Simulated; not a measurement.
Computed with an electronic-structure code, DFT PBE, scalar-relativistic, plane waves, PAW. Several structures of Sn₃O₂ were relaxed, and the powder pattern of one of them was computed from 10° to 70° in 2θ (λ = 1.5406 Å; lines under 1 % are left out).

Cu Kα1 powder pattern (kinematic, no thermal factors).
2θ (°) (relative intensity): 11.13 (11), 22.38 (4), 23.71 (18), 26.27 (100), 32.83 (70), 33.78 (4), 33.84 (25), 35.68 (43), 40.90 (31), 41.74 (10), 48.53 (27), 48.57 (7), 52.09 (10), 54.06 (1), 54.70 (3), 56.01 (24), 58.00 (23), 59.83 (24), 60.47 (19), 63.58 (11), 65.89 (5), 68.87 (1)

Question: Which structure gives it?
A.

Space group I4/mmm (No. 139). a = 3.750 Å, b = 3.750 Å, c = 13.579 Å, α = 90.00°, β = 90.00°, γ = 90.00°
```
atom  site  symmetry       x       y       z
  Sn    4e       4mm  0.5000  0.5000  0.1604
  Sn    2a     4/mmm  0.0000  0.0000  0.0000
   O    4d      -4m2  0.5000  0.0000  0.2500
```

B.

Space group P-3m1 (No. 164). a = 3.326 Å, b = 3.326 Å, c = 10.305 Å, α = 90.00°, β = 90.00°, γ = 120.00°
| atom | site | symmetry | x | y | z |
| --- | --- | --- | --- | --- | --- |
| Sn | 1a | -3m. | 0.0000 | 0.0000 | 0.0000 |
| Sn | 2d | 3m. | 0.3333 | 0.6667 | 0.6556 |
| O | 2d | 3m. | 0.3333 | 0.6667 | 0.2266 |

C.

Space group R-3c:H (No. 167). a = 5.702 Å, b = 5.702 Å, c = 20.670 Å, α = 90.00°, β = 90.00°, γ = 120.00°
| atom | site | symmetry | x | y | z |
| --- | --- | --- | --- | --- | --- |
| Sn | 18e | .2 | 0.9987 | 0.3333 | 0.0833 |
| O | 12c | 3. | 0.6667 | 0.3333 | 0.1473 |

D.

Space group P-4m2 (No. 115). a = 3.749 Å, b = 3.749 Å, c = 7.940 Å, α = 90.00°, β = 90.00°, γ = 90.00°
| atom | site | symmetry | x | y | z |
| --- | --- | --- | --- | --- | --- |
| Sn | 2g | 2mm. | 0.5000 | 0.0000 | 0.8479 |
| Sn | 1d | -4m2 | 0.0000 | 0.0000 | 0.5000 |
| O | 1a | -4m2 | 0.0000 | 0.0000 | 0.0000 |
| O | 1b | -4m2 | 0.5000 | 0.5000 | 0.0000 |

Answer: D. Its strongest line, at 2θ = 26.27°, has d = λ/(2 sin θ) = 3.390 Å and is the (1 0 1) reflection of the conventional P-4m2 cell with a = 3.749 Å, c = 7.940 Å. The others have their strongest lines at 30.9° (A); 35.7° (B); 34.0° (C).

The cells needn't be stable.
